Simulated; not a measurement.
# Calculated Ti-49 nuclear quadrupole resonance for Ti₅Si₃

Cell: a structure deposited in the COD, ions relaxed with PBE at fixed cell.

Space group P6_3/mcm (No. 193); a = 7.4650, c = 5.1620 Å, γ = 120.00°.

| site | Wyckoff | site symmetry | x | y | z |
| --- | --- | --- | --- | --- | --- |
| Ti1 | 4d | 3.2 | 0.3333 | 0.6667 | 0.0000 |
| Ti5 | 6g | m2m | 0.2507 | 0.0000 | 0.2500 |
| Si | 6g | m2m | 0.6083 | 0.0000 | 0.2500 |

One atom of each set is listed.

Method: Kohn–Sham DFT, LDA, plane waves and PAW, scalar-relativistic, 420 eV cutoff, Γ-centred 6×6×7 k-points, Fermi–Dirac smearing 0.05 eV.

Ti-49: I = 7/2, Q = 247.0 mb (year-2017 value). Static lattice, zero field.

(1) At which frequencies do the Ti-49 NQR lines lie?

(2) And for ⁴⁷Ti (I = 5/2, Q = 302.0 mb) on Ti5?

Answers

(1) For I = 7/2 and η = 0 the lines are |C_Q|/14 times 1, 2 and 3; η shifts the lowest up most.

```csv
site,atoms,V_zz (10²¹ V/m²),C_Q (MHz),η,line frequencies (MHz)
Ti1,4,-1.31,-7.81,0.00,"0.558, 1.12, 1.67"
Ti5,6,-3.77,-22.5,0.23,"1.89, 3.14, 4.80"
```

(2) C_Q scales with Q to -27.5 MHz, with lines at 4.36, 8.18 MHz.

An axis of threefold or higher order runs through Ti1, so V_zz lies along it and η is zero.

At this cell the LDA pressure is -8 GPa, so with LDA the cell would shrink if it were relaxed. The run finds no gap above 0.1 eV (a metal, or nearly one), so the gradients can move by 10 % or more with the k-mesh.

Timing: the run behind this (16 atoms in its input) needed 5.2 s on 4 threads of AMD EPYC 9R45 (Zen 5), with a peak memory of 1.1 GiB. Launch command: `dft run input.yaml --threads 4 --pin off --max-ram 8192MiB --backend cpu --events-out ev --progress --plain --runs-dir out`. The host was shared, so the time is rough. The program was a development build.
